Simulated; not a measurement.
Level of theory: DFT PBE, scalar-relativistic, plane waves, PAW. Cutoff 420 eV, Γ-centred meshes of about 0.25 Å⁻¹ or finer for metals and 0.3 Å⁻¹ for insulators (2π included), Gaussian smearing. No spin polarisation.

All energies are static (0 K, no zero-point motion).

Compare these two cells of Cd3SnS4, each relaxed at this level.

A.

```
Cd Sn S
1.0
    -3.04376    3.04376    6.04917
     3.04376   -3.04376    6.04917
     3.04376    3.04376   -6.04917
Cd Sn S
3 1 4
Direct
  0.25000 0.75000 0.50000
  0.50000 0.50000 0.00000
  0.75000 0.25000 0.50000
  0.00000 0.00000 0.00000
  0.13389 0.13389 0.53229
  0.60160 0.60160 0.46771
  0.39840 0.86611 0.00000
  0.86611 0.39840 0.00000
```

B.

```
Cd Sn S
1.0
     4.61364    0.00000    0.00000
    -2.30682    3.99553    0.00000
     0.00000    0.00000   11.32093
Cd Sn S
3 1 4
Direct
  0.66667 0.33333 0.75402
  0.66667 0.33333 0.24598
  0.00000 0.00000 0.00000
  0.00000 0.00000 0.50000
  0.00000 0.00000 0.24520
  0.00000 0.00000 0.75480
  0.66667 0.33333 0.00000
  0.66667 0.33333 0.50000
```

Question: Which is lower in energy, and by how much?

Answer: A is lower, by 47 meV/atom. A has Cd and Sn ordered on zinc blende sites, space group I-42m (No. 121), 28.0 Å³/atom and a gap of 1.33 eV on its mesh; B has space group P-6m2 (No. 187), 26.1 Å³/atom and no gap. Counting S atoms around Cd and Sn (those within 1.25 times the shortest such distance or 1.15 times the sum of covalent radii), A has Cd 4, Sn 4 and B has Cd 5, Sn 5. The lower one is the more open, so pressure narrows the difference. Both come from trial cells of a structure search.

Kohn–Sham gaps at this level usually fall short of measured ones. With atoms moved at random, A came back. B had no clear such test and can be a saddle point.

Wall times, where recorded: PBE cell relaxation (2 runs, 8 atoms), 4.5 to 8 min each on one thread; PBE phonon run, 30 min on 3 threads. They ran on Intel Xeon at 2.5 GHz (Skylake/Cascade Lake). Launch command of the longest: `dft run input.yaml --threads 3 --pin off --max-ram 7680MiB --backend cpu --events-out ev --progress --plain --runs-dir out`. The times give a sense of scale, and aren't a controlled comparison. The hosts were shared with other jobs. The program was a development build.
